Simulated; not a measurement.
# Relaxing beryllium (simple cubic)

The calculation used an electronic-structure code, DFT, RPBE, plane waves (420 eV) with PAW, scalar-relativistic. (PAW data from PBE, frozen cores regenerated.)

k-point mesh 15×15×15, Fermi-Dirac smearing 0.1 eV, no spin polarisation. Cell and atoms relax.

Starting structure:

```yaml
crystal:
  lattice:
    - [2.061559075, 0.0, 0.0]
    - [0.0, 2.061559075, 0.0]
    - [0.0, 0.0, 2.061559075]
  atoms:
    - { symbol: Be, position: [0.0, 0.0, 0.0] }
hamiltonian:
  xc: rpbe
  pseudopotentials:
    kind: paw
    paw:
      Be: "pseudopotentials/Be.paw"
basis:
  ecutwfc: 420
  fft_grid_basis: typed
kpoints:
  mp_grid: { grid: [15, 15, 15], shift: [0, 0, 0] }
magnetization:
  spin_polarized: false
scf:
  occupations: { method: fermi_dirac, width: 0.1 }
relax:
  max_steps: 60
  f_tol: 0.01
  cell: {}
```

Question: What cell does the relaxation end in?

Answer: Pm-3m with a = 2.192 Å; 10.53 Å³ per atom against 8.76 at the start (20.1 %).

Question: How much energy does the relaxation gain?

Answer: 86.5 meV per atom.

Path of the relaxation (the plane waves are chosen anew near the end, which can shift the energy a little):

```json
{"step": "0", "E − E(final) (meV/atom)": "86.52", "V (Å³/atom)": "8.762", "P (GPa)": "17.94", "max force (eV/Å)": "0.000"}
{"step": "1", "E − E(final) (meV/atom)": "21.81", "V (Å³/atom)": "9.587", "P (GPa)": "7.85", "max force (eV/Å)": "0.000"}
{"step": "2", "E − E(final) (meV/atom)": "1.33", "V (Å³/atom)": "10.344", "P (GPa)": "1.24", "max force (eV/Å)": "0.000"}
{"step": "3", "E − E(final) (meV/atom)": "0.71", "V (Å³/atom)": "10.499", "P (GPa)": "0.12", "max force (eV/Å)": "0.000"}
{"step": "4", "E − E(final) (meV/atom)": "0.70", "V (Å³/atom)": "10.516", "P (GPa)": "0.00", "max force (eV/Å)": "0.000"}
{"step": "5", "E − E(final) (meV/atom)": "0.00", "V (Å³/atom)": "10.516", "P (GPa)": "0.06", "max force (eV/Å)": "0.000"}
{"step": "6", "E − E(final) (meV/atom)": "0.00", "V (Å³/atom)": "10.525", "P (GPa)": "0.00", "max force (eV/Å)": "0.000"}
{"step": "7", "E − E(final) (meV/atom)": "0.00", "V (Å³/atom)": "10.525", "P (GPa)": "0.00", "max force (eV/Å)": "0.000"}
```

The RPBE relaxation behind this took 2.9 s on 2 threads of Arm Neoverse V1. Launch command: `dft run input.yaml --threads 2 --pin off --max-ram 5120MiB --backend cpu --events-out ev --progress --plain --runs-dir out`. The host was shared, so the time is rough. The program was a development build.
